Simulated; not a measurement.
**VIr from its elements: all-electron against pseudopotential results**

```
CELL_PARAMETERS angstrom
2.74976 0.00000 0.00000
0.00000 2.74976 0.00000
0.00000 0.00000 3.67468
ATOMIC_POSITIONS crystal
V 0.50000 0.50000 0.50000
Ir 0.00000 0.00000 0.00000
```

The cell comes from a relaxation on PAW files under the same functional, begun from a database entry that needn't be the ground state.

Computed with an electronic-structure code; functional PBE, scalar-relativistic. Settings: a Γ-centred 15×15×11 k mesh, Fermi–Dirac smearing of 0.05 eV, spin-polarised from start moments V1 1.5 μB. Methods: LAPW: all electrons, basis error target 0.5 meV/atom; PAW: frozen-core files, cutoff 420 eV; crystal datasets: all electrons, by PAW datasets that the program makes for each cell.

The elements are taken as Ir fcc, V bcc, each relaxed on PAW files under the same functional and computed by the same method as the compound; zero-point and thermal terms are left out.

The start moments died away, and the runs ended non-magnetic. Spin–orbit coupling is left out, which matters for the heavy atoms.

Give the formation energy by each method, with the residual pressure at this cell and the LAPW gap.



```json
{"method": "LAPW", "ΔE(formation) (eV/atom)": "-0.500", "P at this cell (GPa)": "-0.02", "gap (eV)": "0.00"}
{"method": "PAW", "ΔE(formation) (eV/atom)": "-0.500", "P at this cell (GPa)": "0.02", "gap (eV)": "–"}
{"method": "crystal datasets", "ΔE(formation) (eV/atom)": "-0.500", "P at this cell (GPa)": "-0.02", "gap (eV)": "–"}
```

Give the LAPW value for one formula unit in kJ/mol.

-0.500 eV/atom × 2 atoms × 96.485 kJ/(mol·eV) = -96.5 kJ/mol, at zero temperature and without zero-point motion.

Run times: 3 timed runs behind this (inputs of 2 atoms) took 28 s to 4.3 min of wall time each, on one thread of Arm Neoverse V1. Launch command: `dft run input.yaml --threads 1 --pin off --max-ram 2048MiB --backend cpu --events-out ev --progress --plain --runs-dir out`. The hosts were shared, so the times are rough. The program was a development build.
